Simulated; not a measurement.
**Cell size: As started on a Ga site in zincblende GaAs, PBEsol**

Calculated with an electronic-structure code (density functional theory, PAW, plane waves); no spin–orbit coupling unless a column names it. The same defect in supercells of different size, relaxed with PBEsol. Formation energies against the elements, Fermi level at the valence top; assumed dielectric constant 12.9. The cell of about 128 atoms has the shape of the primitive cell, so its k point is another point of the crystal's zone.

```
charge  atoms    k point  without corrections (eV)  monopole (eV)  alignment (eV)  corrected (eV)  moment (μB)  wall time, shared host (relaxation)
    +2     64  (¼, ¼, ¼)                      1.18           0.56           -0.02            1.72  0 (no spin)                8.2 s on NVIDIA GB300
    +2    128  (¼, ¼, ¼)                      1.29           0.45            0.02            1.76          0.0                 48 s on NVIDIA GB300
    +1     64  (¼, ¼, ¼)                      1.51           0.14            0.01            1.66          1.0                 13 s on NVIDIA GB300
    +1    128  (¼, ¼, ¼)                      1.44           0.11            0.02            1.57          1.0                 16 s on NVIDIA GB200
     0     64  (¼, ¼, ¼)                      1.89           0.00            0.00            1.89  0 (no spin)                8.3 s on NVIDIA GB300
     0    128  (¼, ¼, ¼)                      1.71           0.00            0.00            1.71  0 (no spin)                 30 s on NVIDIA GB300
```

Q: How far do the cells differ, before and after the corrections?

A: q = +2: 0.11 eV before, 0.04 eV after; q = +1: 0.07 eV before, 0.09 eV after; q = 0: 0.18 eV. What remains can come from the overlap of the defect's states with their images, strain, the one k point and ends in slightly different structures.

With the Fermi level at the valence top, the singly positive antisite is lowest in both cells, but its margin over +2 is too small to settle the order. Arsenic brings two more valence electrons than the gallium it replaces, making the defect a double donor. These electrons fill an antibonding a₁ state between the antisite and its arsenic neighbours, and the moment of 1.0 in the +1 state fits single occupation.

The remaining size dependence follows this filling: 0.04 eV with the state empty, 0.09 eV with one electron and 0.18 eV with two. This suggests that the donor state itself, through image overlap or k-point sampling, contributes more than leftover electrostatics, though charge-dependent relaxation could act the same way.

Experiment places both donor levels deep in the gap, with +2 stable in p-type material. The energies here put them too close to the valence edge or below it, probably because the semilocal functional misplaces the band edges relative to the defect state. The metastable configuration with arsenic displaced towards an interstitial site remains untested.
